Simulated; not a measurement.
Computed with DFT PBE, scalar-relativistic, plane waves, PAW. All cells share a 420 eV cutoff and Γ-centred k meshes spaced at most about 0.3 Å⁻¹ (about 0.25 or finer for metals, 2π included). Spin is collinear.

Each guess is relaxed in cell and atoms at zero pressure, on a coarse mesh first where it starts far from rest and then on a converged one. The steps can't lower the symmetry of the start, but it can rise. Energies are static (0 K, no zero-point motion).

Two unrelaxed guesses for TiMoSe3:

A. (collinear spin from parallel moments)

```xyz
5
Lattice="4.9321 0.0000 0.0000 0.0000 4.9321 0.0000 0.0000 0.0000 4.9321" Properties=species:S:1:pos:R:3 pbc="T T T"
Ti    2.4661    2.4661    2.4661
Mo    0.0000    0.0000    0.0000
Se    2.4661    0.0000    0.0000
Se    0.0000    2.4661    0.0000
Se    0.0000    0.0000    2.4661
```

B. (collinear spin from parallel moments)

```xyz
10
Lattice="6.7168 0.0000 0.0000 -3.3584 5.8169 0.0000 0.0000 0.0000 5.8243" Properties=species:S:1:pos:R:3 pbc="T T T"
Ti    3.3584    1.9389    1.4561
Ti    0.0000    3.8779    4.3682
Mo    0.0000    0.0000    0.0000
Mo    0.0000    0.0000    2.9122
Se    0.0000    1.8900    1.4561
Se    5.0800    0.9450    4.3682
Se   -1.7216    4.8719    1.4561
Se    1.6367    0.9450    4.3682
Se    1.7216    4.8719    1.4561
Se    3.3583    3.9269    4.3682
```

Question: Do they relax into the same structure? If not, which is lower?

Answer: No. B ends lower, by 211 meV/atom. A: Pm-3m at 24.0 Å³/atom → Pm-3m (cubic perovskite type) at 23.9 Å³/atom; B: P6_3/mmc at 22.8 Å³/atom → P6_3/mmc (hexagonal perovskite (2H) type) at 22.5 Å³/atom. Counting Se atoms around Mo and Ti (those within 1.25 times the shortest such distance or 1.15 times the sum of covalent radii; the shortest distance is added where it is long for a bond), the end of A has Ti 12 from 3.5 Å, Mo 6 and the end of B has Ti 12 from 3.4 Å, Mo 6. End of A. Conventional cell: a = 4.929 Å. Ti is surrounded by 12 Se at 3.49 Å; Mo has 6 Se at 2.46 Å; Se is surrounded by 2 Mo at 2.46 Å, 4 Ti at 3.49 Å and 8 Se at 3.49 Å. End of B. Conventional cell: a = 6.701 Å, c = 5.782 Å. Ti is surrounded by 12 Se at 3.35–3.39 Å; around Mo lie 6 Se at 2.55 Å and 2 Mo at 2.89 Å; Se is surrounded by 2 Mo at 2.55 Å, 2 Se at 3.06 Å and 4 Ti at 3.35–3.39 Å.

Ends held by symmetry can be saddle points. Neither end is the lowest form computed: that has space group P-1 (No. 2) and lies 0.81 eV/atom below the better end. Even the lowest of the cells shown lies +0.10 eV/atom against the elements. The magnetic state reached may not be the lowest. Some structure types and database cells were kept out of the candidates from the start, so a known form may be missing.
